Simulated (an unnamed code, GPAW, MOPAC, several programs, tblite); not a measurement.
# Many methods on one cell: HfS2 (1T monolayer)

HfS2 (1T monolayer), relaxed with r2SCAN in the unnamed code, was computed with several methods. In-plane lattice: a = 3.649 Å, b = 3.649 Å, γ = 120.0°; thickness between the outer nuclei 2.86 Å. Around Hf lie 6 S at 2.55 Å; around S lie 3 Hf at 2.55 Å. The cell comes from a prototype generator: it can be a known phase or a hypothetical one. Spin polarisation is off.

```yaml
crystal:
  lattice:
    - [3.64898, 0.00000, 0.00000]
    - [-1.82449, 3.16011, 0.00000]
    - [0.00000, 0.00000, 30.43027]
  atoms:
    - { symbol: Hf, position: [0.00000, 0.00000, 0.29576] }
    - { symbol: S, position: [0.33333, 0.66667, 0.34280] }
    - { symbol: S, position: [0.66667, 0.33333, 0.24872] }
```
The sheet repeats along a and b alone.

Gaps and times are for a single point on this cell. Times are rough, from shared hosts (Arm Neoverse V1), and each method has its own mesh and cell size. PM6 (MOPAC) and PM7 (MOPAC): levels, charges or heat of formation failed a check of plausibility, so no values are given. PM6 (MOPAC), PM7 (MOPAC), GFN1-xTB (tblite), GFN2-xTB (tblite) treat a cluster of cells at its zone centre, which samples few k points: where these miss a band edge, the gap comes out too large for that reason alone. Gaps from k meshes are read at a limited set of points (mesh, symmetry points, PBE's band edges), so each method's own least gap may be somewhat smaller. xTB and the PM methods were fitted mostly to molecules, and can miss a solid's gap by electronvolts. Minimal bases can be far off for gaps. GLLB-SC's gap includes the derivative discontinuity. d marks a direct gap, i an indirect one (no mark: not told apart), a dash a value that wasn't computed or didn't pass its checks.

```
                              method              kind  gap (eV)  atoms computed  processor time
                   GFN1-xTB (tblite)     tight binding      1.31              27               –
                   GFN2-xTB (tblite)     tight binding      0.80              27               –
light PBE (260 eV and a coarse mesh)  light plane-wave    1.32 i               3           3.5 s
                         PM6 (MOPAC)    semi-empirical         –              27               –
                         PM7 (MOPAC)    semi-empirical         –              27               –
                                 PBE         semilocal    1.34 i               3            13 s
              PBE/single zeta (GPAW)       small basis    1.53 i               3               –
                              r2SCAN         semilocal    1.69 i               3            33 s
                      GLLB-SC (GPAW)   model potential      2.55               3               –
```

Against r2SCAN (1.69 eV) and with closed or daggered gaps left aside, the nearest gap at the points sampled is that of PBE/single zeta (GPAW) (-0.16 eV) and the farthest that of GFN2-xTB (tblite) (-0.89 eV). r2SCAN is only a yardstick of convenience: semilocal gaps usually lie below measured ones, which GLLB-SC and hybrids aim to mend.

Spin-orbit coupling is left out, which matters wherever the heavy atoms make up the band edges.
